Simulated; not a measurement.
Fe, hcp: geometry optimisation

Theory: DFT, PBEsol, plane waves (420 eV) with PAW, scalar-relativistic. The PAW files were generated under PBE, with cores re-solved for the functional.

k-point mesh 14×14×8, Fermi-Dirac smearing 0.05 eV, starting moments 2.50 ×2 μB. Cell and atoms relax.

Starting structure:

```yaml
crystal:
  lattice:
    - [2.5537576109, 0.0, 0.0]
    - [-1.2768788055, 2.2116189662, 0.0]
    - [0.0, 0.0, 4.1702861787]
  atoms:
    - { symbol: Fe, position: [0.3333333333, 0.6666666667, 0.25], spin: 2.5 }
    - { symbol: Fe, position: [0.6666666667, 0.3333333333, 0.75], spin: 2.5 }
hamiltonian:
  xc: pbesol
  pseudopotentials:
    kind: paw
    paw:
      Fe: "pseudopotentials/Fe.paw"
basis:
  ecutwfc: 420
  fft_grid_basis: typed
kpoints:
  mp_grid: { grid: [14, 14, 8], shift: [0, 0, 0] }
magnetization:
  spin_polarized: true
scf:
  occupations: { method: fermi_dirac, width: 0.05 }
relax:
  max_steps: 60
  f_tol: 0.01
  cell: {}
output:
  write_density: true
  write_potential: true
  elf: true
  volumetric_format: npy
```

**Question.** What cell does the relaxation end in?

**Answer.** P6_3/mmc with a = 2.430 Å, c = 3.839 Å (c/a = 1.580); 9.82 Å³ per atom against 11.78 at the start (-16.6 %).

**Question.** How much energy does the relaxation gain?

**Answer.** 289.2 meV per atom.

Path of the relaxation (the plane waves are chosen anew near the end, which can shift the energy a little):

```
step  E − E(final) (meV/atom)  V (Å³/atom)  P (GPa)  max force (eV/Å)
   0                   289.21       11.777    -5.63             0.000
   1                   273.01       11.548    -2.08             0.000
   2                   254.88       11.366    -9.45             0.000
   3                   226.09       10.904    -8.49             0.000
   4                   125.54       10.387   -13.54             0.000
   5                    49.69        9.908    -1.80             0.000
   6                    -0.92        9.840    -0.76             0.000
   7                    -0.96        9.794     0.72             0.000
   8                    -1.02        9.820    -0.11             0.000
   9                    -1.02        9.816     0.00             0.000
  10                     0.00        9.816     0.00             0.000
```

**Question.** Which magnetic state does it end in?

**Answer.** non-magnetic.

The PBEsol relaxation behind this (2 atoms in its input) took 48 s (wall time) on 2 threads of Arm Neoverse V2. The host was shared with other jobs. The program was a development build.
